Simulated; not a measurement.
Elements on the sites of an ideal fcc lattice, at a guessed lattice constant:

```
Ag Ir
1.0
    -4.01246    4.01246   -4.01246
     4.01246    4.01246    4.01246
     4.01246   -4.01246   -4.01246
Ag Ir
8 8
Direct
  0.50000 0.00000 0.50000
  0.75000 0.50000 0.75000
  0.25000 0.25000 0.50000
  0.50000 0.75000 0.75000
  0.50000 0.25000 0.25000
  0.75000 0.75000 0.50000
  0.25000 0.50000 0.25000
  0.50000 0.50000 0.00000
  0.25000 0.00000 0.75000
  0.00000 0.25000 0.75000
  0.00000 0.50000 0.50000
  0.75000 0.00000 0.25000
  0.00000 0.00000 0.00000
  0.00000 0.75000 0.25000
  0.75000 0.25000 0.00000
  0.25000 0.75000 0.00000
```

Cell and atoms were relaxed without symmetry on coarser meshes and computed once more. These are results of an electronic-structure code, DFT PBE, scalar-relativistic, plane waves, PAW, not measurements.

Cutoff 420 eV; k points 6×6×6 on the computed 16-atom cell (Γ-centred); Gaussian smearing, width 0.10 eV; no spin polarisation.

The relaxation ran on 2×2×2 (shifted) k points with a smearing of 0.1 eV, from sites shaken by 0.02 Å.

**Question.** What does the relaxation give?

**Answer.** A volume of 16.08 Å³/atom and no gap on the mesh. It lies 0.35 eV/atom above the elements' standard states (static lattices, no corrections for gases). The atoms leave their sites by 0.17 Å (root mean square) and 0.30 Å at most, and the cell stretches by up to 5.8 % at fixed volume.

```
CELL_PARAMETERS angstrom
-3.86201 4.23882 -4.23899
3.86206 3.92976 3.92988
3.86200 -3.92971 -3.92988
ATOMIC_POSITIONS crystal
Ag 0.49984 0.00014 0.50045
Ag 0.73519 0.49334 0.74263
Ag 0.26442 0.25795 0.50726
Ag 0.49982 0.77710 0.77741
Ag 0.49984 0.22329 0.22360
Ag 0.73526 0.74239 0.49373
Ag 0.26444 0.50692 0.25827
Ag 0.49984 0.50019 0.00048
Ir 0.20120 0.97214 0.72996
Ir 0.99983 0.25018 0.75049
Ir 0.99985 0.50025 0.50050
Ir 0.79852 0.02833 0.27110
Ir 0.99977 0.00017 0.00050
Ir 0.99982 0.75019 0.25055
Ir 0.79857 0.27084 0.02865
Ir 0.20107 0.72957 0.97241
```

The final mesh leaves forces up to 0.25 eV/Å and stresses up to 0.9 GPa: the relaxation ran on a coarser mesh, so the cell's shape, its bonds and its energy belong partly to that mesh.

Spin-orbit coupling is left out, which matters for the bands of heavy elements.

Cost: 2 runs of about 17 core-minutes in all (earlier runs that led there not counted), on Intel Xeon Platinum 8488C (Sapphire Rapids) (shared hosts).